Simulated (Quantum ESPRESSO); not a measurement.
The system is TiAs.

```
Ti As
1.0
     3.58633    0.00000    0.00000
     0.00000    3.58633    0.00000
     0.00000    0.00000    2.80932
Ti As
1 1
Direct
  0.00000 0.00000 0.00000
  0.50000 0.50000 0.00000
```

The cell was built by a generator and needn't be a form met in nature.

| Item | Value |
| --- | --- |
| Program | Quantum ESPRESSO 7.5 |
| Task | phonons |
| Functional | PBE |
| Dispersion | D2 |
| Potentials or basis | GBRV 1.5 PBE |
| Cutoff | 612 eV |
| Density cutoff | 4898 eV |
| k mesh | 7 × 7 × 8 |
| Occupations | cold, width 0.2 eV |
| Spin | no spin polarisation |
| Mixing beta | 0.5 |
| Most SCF iterations | 120 |
| SCF threshold | 4e-10 Ry |

The cell and the atoms were relaxed first, to 18.09 Å³/atom (a = 3.599 Å, b = 3.599 Å, c = 2.793 Å, α = 90.00°, β = 90.00°, γ = 90.00°), and the response was taken there.

Problem. Which optical modes does the crystal have at the zone centre, and which show in infrared and Raman spectra?

Solution. The optical modes are A2u + Eu. Infrared active: A2u + Eu. None is Raman active.

Optical modes at Γ, degenerate ones joined:
```
cm⁻¹  components  symmetry  active in
126i           1       A2u         IR
 298           2        Eu         IR
```

Caveat: the mesh is thin for the phonons of a metal; some modes are imaginary; pairwise dispersion overbinds metals, which lowers pressure and volume.

The PBE+D2 phonon run behind this needed 12 min on one thread of Intel Xeon at 2.5 GHz (Skylake/Cascade Lake). The host was shared with other jobs.
